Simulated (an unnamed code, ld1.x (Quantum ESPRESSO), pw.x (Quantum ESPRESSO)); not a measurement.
# From atom to crystal: PAW potential for Ta

| Property | Result |
| --- | --- |
| Element | tantalum (Ta) |
| Generator | ld1.x (Quantum ESPRESSO) 7.5 |
| Type | PAW |
| Functional | PBE |
| Relativity | scalar-relativistic |
| Frozen core | [Xe] 4f14 |
| Valence charge | 5 |
| Reference configuration | 5d3 6s1 6p0 (charge +1) |
| Partial waves | 6s (bound): rcut 2.30, rcutus 2.75 bohr; 6s channel at -0.25 Ry: rcut 2.30, rcutus 2.75 bohr; 6p (bound, empty): rcut 2.80, rcutus 3.65 bohr; 6p channel at 0.2 Ry: rcut 2.80, rcutus 3.65 bohr; 5d (bound): rcut 2.00, rcutus 2.40 bohr; 5d channel at -0.45 Ry: rcut 2.00, rcutus 2.40 bohr |
| Local potential | all-electron potential smoothed inside 2.90 bohr (lloc = -1) |
| Core correction | Bessel-smoothed model core, default radius (core density twice the valence density) |
| Augmentation charge | BG, radius 2.25 bohr |

Crystal test: sc Ta in pw.x 7.5, no spin, 12³ k-points, Fermi–Dirac smearing 0.01 Ry, cutoffs 40/320 Ry. The lattice is a test structure that the element need not adopt, and mesh and smearing are coarse.

pw.x input:

```
&control
  calculation='scf', prefix='x', pseudo_dir='./', outdir='./tmp', tstress=.true., disk_io='none'
/
&system
  ibrav=0, nat=1, ntyp=1, ecutwfc=40, ecutrho=320, nbnd=9,
  occupations='smearing', smearing='fd', degauss=0.01
/
&electrons
  conv_thr=1e-09, mixing_beta=0.4, electron_maxstep=70
/
ATOMIC_SPECIES
Ta 1.0 Ta.UPF
CELL_PARAMETERS angstrom
  2.73132247 0.00000000 0.00000000
  0.00000000 2.73132247 0.00000000
  0.00000000 0.00000000 2.73132247
ATOMIC_POSITIONS crystal
Ta 0.0000 0.0000 0.0000
K_POINTS automatic
12 12 12 0 0 0
```

```bash
pw.x < Ta.scf.in > Ta.scf.out
```

How does the run end?

Failed: no self-consistency to 1e-9 Ry within 70 iterations. The largest radius (3.65 bohr) exceeds half the bond length (2.58 bohr), so the spheres overlap, which is one possible source of error among others. The log shows:

```
     scf convergence threshold =      1.0E-09
     Exchange-correlation= SLA  PW   PBX  PBC
     number of k points=    84  Fermi-Dirac smearing, width (Ry)=  0.0100
     iteration #  1     ecut=    40.00 Ry     beta= 0.40
     negative rho (up, down):  3.750E-01 0.000E+00
     total energy              =    -637.26006511 Ry
     estimated scf accuracy    <       0.95960106 Ry
     iteration #  2     ecut=    40.00 Ry     beta= 0.40
     negative rho (up, down):  8.373E+00 0.000E+00
     total energy              =    -634.11991951 Ry
     estimated scf accuracy    <      25.15366790 Ry
     iteration #  3     ecut=    40.00 Ry     beta= 0.40
     negative rho (up, down):  4.874E+00 0.000E+00
     total energy              =    -636.75973403 Ry
     estimated scf accuracy    <       0.36191084 Ry
     iteration #  4     ecut=    40.00 Ry     beta= 0.40
     negative rho (up, down):  3.104E+00 0.000E+00
     total energy              =    -636.50649982 Ry
     estimated scf accuracy    <       0.07072711 Ry
     [... 62 iterations left out ...]
     iteration # 67     ecut=    40.00 Ry     beta= 0.40
     negative rho (up, down):  2.466E+00 0.000E+00
     total energy              =    -636.21633963 Ry
     estimated scf accuracy    <       0.01671938 Ry
     iteration # 68     ecut=    40.00 Ry     beta= 0.40
     negative rho (up, down):  4.545E+00 0.000E+00
     total energy              =    -635.53878062 Ry
     estimated scf accuracy    <       3.66194742 Ry
     iteration # 69     ecut=    40.00 Ry     beta= 0.40
     negative rho (up, down):  2.315E+00 0.000E+00
     total energy              =    -636.01236173 Ry
     estimated scf accuracy    <       0.00758273 Ry
     iteration # 70     ecut=    40.00 Ry     beta= 0.40
     negative rho (up, down):  4.901E+00 0.000E+00
     total energy              =    -635.83775963 Ry
     estimated scf accuracy    <       4.72545029 Ry
     convergence NOT achieved after  70 iterations: stopping
     Message from routine punch:
     Nothing written, as per user request (disk_io='none')
```
